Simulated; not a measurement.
Free-standing sheet of SiSnF2 (a trial structure of the chair type), cell area 17.096 Å²:

```
CELL_PARAMETERS angstrom
4.44310 0.00000 0.00000
-2.22155 3.84784 0.00000
0.00000 0.00000 32.00000
ATOMIC_POSITIONS crystal
Si 0.33333 0.66667 0.51067
Sn 0.66667 0.33333 0.48976
F 0.33333 0.66667 0.56184
F 0.66667 0.33333 0.42898
```

These are results of DFT PBE+D3(BJ), scalar-relativistic, plane waves, PAW, not measurements. Plane waves to 420 eV, a k mesh through Γ of 9×9×1 on the computed 4-atom cell and Gaussian smearing (0.02 eV); no spin polarisation. The sheet is isolated along c (Coulomb cut-off).

In an external field along +c, atoms held, its energy changes by -38.829 meV a cell at +0.2 V/Å and by 25.915 meV at −0.2 V/Å.

(1) What dipole and polarisability along c does the sheet have?

(2) What thickness does that polarisability stand for?

(3) Predict the energy change at +0.35 V/Å.

Results:

(1) ΔE = −pF − αF²/2. The odd part gives p = −[ΔE(+F) − ΔE(−F)]/(2F) = 0.1619 e·Å a cell (0.777 D; the two faces differ). The even part gives α = −[ΔE(+F) + ΔE(−F)]/F² = 0.3229 e·Å²/V.

(2) α/(ε0·A) = 0.3229 × 180.95/17.096 = 3.42 Å. For a slab of thickness t and dielectric constant ε this equals t(1 − 1/ε), so it is the thickness over which the sheet would screen the field wholly.

(3) −p·0.35 − α·0.35²/2 = -76.43 meV; the calculation gives -76.42 meV, so the response is still linear.

Cost: 4 timed runs behind this (PBE+D3(BJ) single point; inputs of 4 atoms) took 35 s to 2 min of wall time each, on one thread (processor not recorded). The program was a development build.
